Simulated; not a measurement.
# Structure relaxation of Ti₃Al

Computed with DFT PBE, scalar-relativistic, plane waves, PAW. Cutoff 420 eV, Γ-centred k mesh, Gaussian smearing, no spin polarisation in the final step.

Ti₃Al was placed on the AlF3 structure type (R-3c, No. 167), with Ti in place of F, at a guessed volume.

```
Ti Al
1.0
     2.89409    1.67090    4.87042
    -2.89409    1.67090    4.87042
     0.00000   -3.34181    4.87042
Ti Al
6 2
Direct
  0.17750 0.32250 0.75000
  0.75000 0.17750 0.32250
  0.32250 0.75000 0.17750
  0.82250 0.67750 0.25000
  0.25000 0.82250 0.67750
  0.67750 0.25000 0.82250
  0.50000 0.50000 0.50000
  0.00000 0.00000 0.00000
```

Steps on the 6×6×6 mesh (8 atoms). 12 of 21 steps are shown, and the free energy counts from the last. Trial steps that were taken back and renewals of the plane-wave basis can be among the rows.

| step | ΔF (meV/atom) | V (Å³/atom) | P (GPa) | largest force component (eV/Å) |
| --- | --- | --- | --- | --- |
| 1 | 2490.1 | 17.66 | 44.76 | 3.096 |
| 3 | 1345.4 | 21.36 | 5.77 | 1.719 |
| 5 | 915.9 | 20.76 | -2.94 | 0.851 |
| 6 | 870.1 | 20.46 | -2.88 | 0.732 |
| 8 | 717.0 | 19.23 | -0.78 | 0.034 |
| 10 | 573.4 | 18.46 | -0.31 | 0.040 |
| 12 | 365.6 | 17.51 | 0.00 | 0.142 |
| 14 | 137.5 | 16.32 | 2.62 | 0.218 |
| 16 | 69.5 | 16.40 | -2.04 | 0.040 |
| 17 | 67.3 | 16.21 | 0.15 | 0.017 |
| 19 | 3.6 | 16.54 | 1.63 | 0.034 |
| 21 | 0.0 | 16.79 | -0.04 | 0.001 |

The cell was then made exact in the group found at 0.06 Å. A final relaxation ran on a 8×8×8 mesh. The relaxed crystal, Pm-3n (No. 223):

```cif
data_structure
_symmetry_space_group_name_H-M 'Pm-3n'
_symmetry_Int_Tables_number 223
_cell_length_a 5.1194
_cell_length_b 5.1194
_cell_length_c 5.1194
_cell_angle_alpha 90.000
_cell_angle_beta 90.000
_cell_angle_gamma 90.000
_cell_volume 134.17
loop_
_atom_site_label
_atom_site_type_symbol
_atom_site_symmetry_multiplicity
_atom_site_Wyckoff_symbol
_atom_site_fract_x
_atom_site_fract_y
_atom_site_fract_z
_atom_site_occupancy
Ti1 Ti 6 c 0.50000 0.25000 0.00000 1
Al1 Al 2 a 0.50000 0.50000 0.50000 1
```

```yaml
Volume_per_atom: 16.77 Å³
Density: 4.22 g/cm³
Energy_over_the_elements: -0.22 eV/atom
Gap_on_the_8×8×8_mesh: 0 eV (a metal)
```

Formation energies are uncorrected and refer to the elements' standard structures at the same level.

The final run used a 8×8×8 mesh on its 8-atom cell and 0.10 eV smearing. The k mesh leaves about 4 meV/atom of noise in metals.

A structure relaxed within its symmetry needn't be a true minimum.

Cost: 3 runs of about 5 core-minutes in all, on Arm Neoverse V2 (shared hosts).